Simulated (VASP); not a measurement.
Set up this calculation in VASP 6.6.1, as the native input.

| Quantity | Value |
| --- | --- |
| Task | single point |
| Functional | PBEsol |
| Potentials or basis | VASP PAW PBE potentials, release 64 (H) |
| Cutoff | 700 eV |
| k mesh | 1 × 1 × 1 |
| Occupations | gaussian, width 0.02 eV |
| Spin | no spin polarisation |
| Further INCAR settings | ALGO = Normal; EDIFF = 1e-07 |

The structure of H2 lies in POSCAR:

```
H
1.0
   10.0000000000      0.0000000000      0.0000000000
    0.0000000000     10.5000000000      0.0000000000
    0.0000000000      0.0000000000     11.0000000000
H
2
Direct
    0.5000000000      0.5000000000      0.4655300000
    0.5000000000      0.5000000000      0.5344700000
```

The input as run:

INCAR

```
SYSTEM = H
PREC = Accurate
ENCUT = 700
EDIFF = 1E-7
ISMEAR = 0
SIGMA = 0.02
LREAL = .False.
LASPH = .True.
NELM = 100
ALGO = Normal
ISIF = 2
LWAVE = .False.
LCHARG = .True.
GGA = PS
LELF = .True.
LVHAR = .True.
```

KPOINTS

```
Automatic mesh
0
Gamma
  1 1 1
  0 0 0
```

Potentials or basis: VASP PAW PBE potentials, release 64 (H).

The run is started by

```bash
$ cat potpaw_PBE.64/H/POTCAR > POTCAR
$ mpirun -np 1 vasp_std > vasp.out
```

It gave:

* Largest force: 0.008 eV/Å
* Gap between the frontier levels: 9.98 eV

Caveat: the PAW data sets were made with another functional, which shifts forces and pressure a little.

It took 59 s on 1 thread of Intel(R) Xeon(R) 6975P-C (Granite Rapids) (shared host), peak memory 1.1 GiB.
